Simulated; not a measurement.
input.yaml

```yaml
crystal:
  lattice:
    - [3.5392700421, 0.0, 0.0]
    - [-1.7696350211, 3.0650977674, 0.0]
    - [0.0, 0.0, 5.5248319776]
  atoms:
    - { symbol: "Y", position: [0.3333333333, 0.6666666667, 0.25] }
    - { symbol: "Y", position: [0.6666666667, 0.3333333333, 0.75] }
hamiltonian:
  xc: lda
  pseudopotentials:
    kind: paw
    paw:
      "Y": "pseudopotentials/Y.paw"
basis:
  ecutwfc: 420
  fft_grid_basis: typed
kpoints:
  mp_grid: { grid: [17, 17, 10], shift: [0, 0, 0] }
magnetization:
  spin_polarized: false
scf:
  occupations: { method: fermi_dirac, width: 0.1 }
```

Terminal output

```
Warning: the record states the generating functional pbe (its physics header spells it `PBE`), which answers neither for hamiltonian.xc's functional nor for the lda family's — results may be inconsistent (PPs are generated against a specific XC)
Engine: dft, x86_64-unknown-linux-gnu
Pseudopotentials: kind: paw
Pseudopotential: Y, paw, valence charge 11, recommended cutoff 420 eV (normal) 
Functional definition: SPW92
  exchange = slater_x
  correlation = pw_c
Crystal: 2 atoms, lattice volume = 59.935 Å³
Basis set: ecut = 420 eV, 1153 PW (Γ)
Bands: 15, of which v1, the nominal top of the filled ones, is band 11 counted from 1 (10 counted from 0)
Symmetry: 24 space group operations
Space group: P63/mmc (ITA 194), of the structure as read, at distance tolerance 3.9e-5 Å
k-points: 198 of 2890
Non-local potential: Y, projectors of the file, l = 0: 3, l = 1: 2, l = 2: 2, l = 3: 1
PAW form: soft (Blöchl's): semilocal exchange-correlation on the pseudo side does not see the compensation charge
PAW frozen core: Y, regenerated for the run's functional, and the local potential with it (the file was generated under x = pbe(κ = 0.804, μ = 0.2195149727645171), c = pbe(β = 0.06672455060314922))
PAW one-centre angular grid: Y, 590 points (default); XC on 64 Gauss nodes
Initial density: superposition of atomic densities (neutral atoms: chi_scale 0, normalization atom), corrected by the library's trained network
Initial wavefunctions: pseudopotential atomic-orbital guess
Functional: x = slater, c = lda
SCF iter   1: F=—  HF=-7491.173958 eV  |F-HF|=—  |Δ(HF+E_count)|=         —  Δρ=5.17e-3  dr2=4.52e-3  ethr=1.77e-3  ⟨swp⟩=4.5  Hψ=13064  notcnv=0
SCF iter   2: F=—  HF=-7491.172989 eV  |F-HF|=—  |Δ(HF+E_count)|=   9.69e-4  Δρ=2.74e-3  dr2=1.42e-3  ethr=2.05e-5  ⟨swp⟩=2.7  Hψ=6161  notcnv=0
SCF iter   3: F=—  HF=-7491.172818 eV  |F-HF|=—  |Δ(HF+E_count)|=   1.71e-4  Δρ=2.87e-4  dr2=3.53e-5  ethr=6.44e-6  ⟨swp⟩=3.0  Hψ=5130  notcnv=0
SCF iter   4: F=—  HF=-7491.172815 eV  |F-HF|=—  |Δ(HF+E_count)|=   3.72e-6  Δρ=1.14e-4  dr2=6.09e-6  ethr=1.60e-7  ⟨swp⟩=2.0  Hψ=4770  notcnv=0
SCF iter   5: F=—  HF=-7491.172815 eV  |F-HF|=—  |Δ(HF+E_count)|=   4.52e-7  Δρ=1.61e-5  dr2=1.80e-7  ethr=2.77e-8  ⟨swp⟩=2.7  Hψ=4888  notcnv=0
SCF iter   6: F=-7491.172815 eV  HF=-7491.172815 eV  |F-HF|=1.04e-8  |Δ(HF+E_count)|=   4.36e-8  Δρ=5.07e-6  dr2=1.41e-8  ethr=4.55e-10  ⟨swp⟩=2.0  Hψ=5919  notcnv=0
SCF 1 converged in 6 iterations: F = -7491.172815 eV  dr2 = 1.41e-8
SCF converged after 6 iterations
Free energy (F): -7491.172815 eV
Harris-Foulkes:  -7491.172815 eV  (|F-HF|=1.04e-8)
Internal energy: -7491.057942 eV  (E = F + TS)
E sigma→0 (E₀):  -7491.115379 eV
Entropy (-TS):   -0.114873 eV (-57.436 meV/atom)
Fermi energy:    10.151881 eV
--- Per-component energies (eV) ---
  E_band       = -221.113541
  E_kinetic    = 612.747760
  E_local      = -1170.534329  (includes V_loc(G=0)·N_el)
  E_nonlocal   = 108.891903
  E_hartree    = 369.264970
  E_xc         = -343.468029
  E_vxc        = -397.151603  (∫ρ·V_xc dr)
  E_paw        = -5448.982386  (= ΣΔE_a)
  E_vpaw       = -113.593301  (= ΣTr[D̂ρ^β])
  E_aug_tail   = 0.000003  (compensation charges beyond the density's cutoff)
  E_ewald      = -1619.637006
  E_core_change = 0.659172  (= ΣΔE_core)
  E_smearing   = -0.114873  (= −TS)
  E_closure    = 0.000000  (closes the sum)
  Σ components = -7491.172815   (vs F -7491.172815, Δ=0.00e0)
```

Run time: a run of the calculation behind this (2 atoms in its input) took 1 s on 4 threads (processor not recorded). The program was a development build.
